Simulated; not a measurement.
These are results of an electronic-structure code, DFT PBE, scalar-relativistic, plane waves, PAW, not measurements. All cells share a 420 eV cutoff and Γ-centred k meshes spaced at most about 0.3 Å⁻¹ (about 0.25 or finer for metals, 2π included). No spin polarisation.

These are static total energies at zero pressure.

Compare these two cells of GaSb₅P, each relaxed at this level.

A.

```
CELL_PARAMETERS angstrom
7.43265 0.00000 0.00000
0.00000 4.27155 3.07110
0.00000 -4.27155 3.07110
ATOMIC_POSITIONS crystal
Ga 0.50000 0.83528 0.83528
Sb 0.78028 0.03958 0.57221
Sb 0.21973 0.57221 0.03958
Sb 0.78028 0.57221 0.03958
Sb 0.21973 0.03958 0.57221
Sb 0.50000 0.31060 0.31060
P 0.00000 0.66165 0.66165
```

B.

```
CELL_PARAMETERS angstrom
4.26542 0.00000 0.00000
-2.13271 3.69397 0.00000
0.00000 0.00000 24.94864
ATOMIC_POSITIONS crystal
Ga 0.66667 0.33333 0.96334
Ga 0.33333 0.66667 0.03666
Sb 0.33333 0.66667 0.91732
Sb 0.66667 0.33333 0.08268
Sb 0.66667 0.33333 0.78446
Sb 0.33333 0.66667 0.21554
Sb 0.66667 0.33333 0.30885
Sb 0.00000 0.00000 0.37199
Sb 0.33333 0.66667 0.69115
Sb 0.00000 0.00000 0.62801
Sb 0.33333 0.66667 0.46844
Sb 0.66667 0.33333 0.53156
P 0.00000 0.00000 0.83292
P 0.00000 0.00000 0.16708
```

Question: Which form is favoured at zero pressure, and by what margin per atom?

Answer: B is lower, by 151 meV/atom. A has space group Amm2 (No. 38), 27.9 Å³/atom and no gap on its mesh; B has space group P-3m1 (No. 164), 28.1 Å³/atom and no gap. Counting P or Sb atoms around Ga (for each partner element, those within 1.25 times its shortest distance or 1.15 times the sum of covalent radii, where it is the nearest in units of that sum or under 1.3), A has Ga 6 and B has Ga 4. B holds Sb–Sb nets (shortest 2.92 Å); in A the shortest Sb–Sb distance is 3.08 Å, near bonding range too. Even the lower one lies +0.07 eV/atom against the reference forms of the elements (uncorrected), so neither is stable at this level. In A, Ga is surrounded by 5 Sb at 2.89–2.92 Å and 1 Sb at 3.22 Å; around Sb on a site of symmetry 1 lie 1 P at 2.73 Å, 1 Ga at 2.89 Å, 4 Sb at 3.08–3.27 Å and 1 P at 3.55 Å; P is surrounded by 4 Sb at 2.73 Å and 4 Sb at 3.55 Å; 1 more site not described. In B, Ga has 3 Sb at 2.72 Å, 1 Sb at 2.98 Å and 3 Ga at 3.07 Å; Sb on its first site has 3 Ga at 2.72 Å, 1 Ga at 2.98 Å and 3 P at 3.24 Å; P has 3 Sb at 2.74 Å and 3 Sb at 3.24 Å; 4 more sites not described. Both come from invented guesses. The lowest form computed isn't among them: it has space group P-3m1 (No. 164), 29.3 Å³/atom and lies 81 meV/atom below the best shown.

Weakly bound directions are ill-defined at this level, which has no dispersion term (P-3m1), and this can change margins and order among such cells. These runs have no spin–orbit coupling, which can matter for Sb. Cells relaxed within their symmetry can be saddle points. Some types were kept out of the candidates beforehand, so the set may lack a known form.
